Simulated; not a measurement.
# ThH2 (I4/mmm): a single-point run

The task is a single-point run on ThH2 (I4/mmm). The structure is shown as the input types it.

Program: an electronic-structure code. Level of theory: DFT PBE, scalar-relativistic, plane waves, PAW. These are calculated values, not measurements.

**1. The structure to begin with**

The structure is tetragonal, space group I4/mmm (No. 139). The conventional cell has a = 4.100 Å, b = 4.100 Å, c = 5.030 Å, α = 90.00°, β = 90.00°, γ = 90.00°. Around Th (site symmetry 4/mmm) lie 8 H at 2.40 Å. Around H (site symmetry -4m2) lie 4 Th at 2.40 Å.

Coordinates:

```
Th H
1.0
    -2.05000    2.05000    2.51500
     2.05000   -2.05000    2.51500
     2.05000    2.05000   -2.51500
Th H
1 2
Direct
  0.00000 0.00000 0.00000
  0.75000 0.25000 0.50000
  0.25000 0.75000 0.50000
```

**2. Running it**

Input file input.yaml:

```yaml
crystal:
  lattice:
    - [-2.0500008082, 2.0500008082, 2.5150009914]
    - [2.0500008082, -2.0500008082, 2.5150009914]
    - [2.0500008082, 2.0500008082, -2.5150009914]
  atoms:
    - { symbol: Th, position: [0.0, 0.0, 0.0] }
    - { symbol: H, position: [0.75, 0.25, 0.5] }
    - { symbol: H, position: [0.25, 0.75, 0.5] }
basis:
  ecutwfc: 420
  ecutrho_ratio: 4
kpoints:
  mp_grid: { grid: [8, 8, 8] }
hamiltonian:
  xc: pbe
scf:
  occupations: { method: gaussian, width: 0.05 }
  max_iter: 5
output:
  forces: true
  stress: true
```

Run with:

```console
$ dft run input.yaml --threads 4 --pin off --max-ram 6144MiB --backend cpu --events-out ev --progress --plain --runs-dir out
```

What happens when this is run?

The program finished normally. That alone doesn't make the input a sound one.

Look at the input: scf.max_iter is 5. What could go wrong: too low a cap on iterations. It still converged here, which does not make the setting sound.

Run again and compare: delete scf.max_iter (the default then holds).

Of two timed runs behind this (inputs of 3 atoms), the shorter needed 0.64 s of wall time and the longer 0.65 s, on 4 threads of Arm Neoverse V1. For example: PBE single point, 0.65 s. The hosts were shared with other jobs. The program was a development build.
